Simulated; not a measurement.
## What a trial cell of CsNbAs relaxes into

Level of theory: DFT PBE, scalar-relativistic, plane waves, PAW. Cutoff 420 eV, Γ-centred k mesh, Gaussian smearing, no spin polarisation in the final step.

CsNbAs was placed on the sites of a reported LiBeP cell (P4/nmm, No. 129), with Nb in place of Li, Cs in place of Be, As in place of P, at a guessed volume.

```
Cs Nb As
1.0
     4.79888    0.00000    0.00000
     0.00000    4.79888    0.00000
     0.00000    0.00000    8.00300
Cs Nb As
2 2 2
Direct
  0.00000 0.00000 0.00000
  0.50000 0.50000 0.00000
  0.50000 0.00000 0.65900
  0.00000 0.50000 0.34100
  0.50000 0.00000 0.21900
  0.00000 0.50000 0.78100
```

Steps on the 4×4×2 mesh (6 atoms). 11 of 11 steps are shown, and the free energy counts from the last. Trial steps that were taken back and renewals of the plane-wave basis can be among the rows.

```csv
step,ΔF (meV/atom),V (Å³/atom),P (GPa),largest force component (eV/Å)
1,1412.8,30.72,-0.19,4.970
2,1057.3,30.59,-2.89,4.178
3,675.2,29.92,-4.45,3.626
4,319.0,28.93,-3.36,2.292
5,146.4,28.22,-2.17,0.949
6,27.8,26.68,-0.29,0.288
7,23.3,24.85,4.06,0.099
8,2.7,26.40,-0.24,0.248
9,0.6,26.35,0.02,0.082
10,0.3,26.40,-0.06,0.030
11,0.0,26.40,-0.03,0.033
```

A final relaxation ran on a 10×10×4 mesh. The relaxed crystal, P4/nmm (No. 129):

```
Cs Nb As
1.0
     4.19093    0.00000    0.00000
     0.00000    4.19093    0.00000
     0.00000    0.00000    9.08623
Cs Nb As
2 2 2
Cartesian
  0.0000 0.0000 0.0000
  2.0955 2.0955 0.0000
  2.0955 0.0000 5.4392
  0.0000 2.0955 3.6471
  2.0955 0.0000 2.9326
  0.0000 2.0955 6.1536
```

```json
{"Volume per atom": "26.60 Å³", "Density": "6.26 g/cm³", "Energy over the elements": "0.65 eV/atom", "Gap on the 10×10×4 mesh": "0 eV (a metal)"}
```

Formation energies are uncorrected and refer to the elements' standard structures at the same level.

The final run used a 10×10×4 mesh on its 6-atom cell and 0.10 eV smearing. For metals, differences of a few meV/atom aren't resolved.

Symmetry constrained the relaxation, so the result can be a saddle point.

Cost: 3 runs of about 5.6 core-minutes in all, on Arm Neoverse V2 (shared hosts).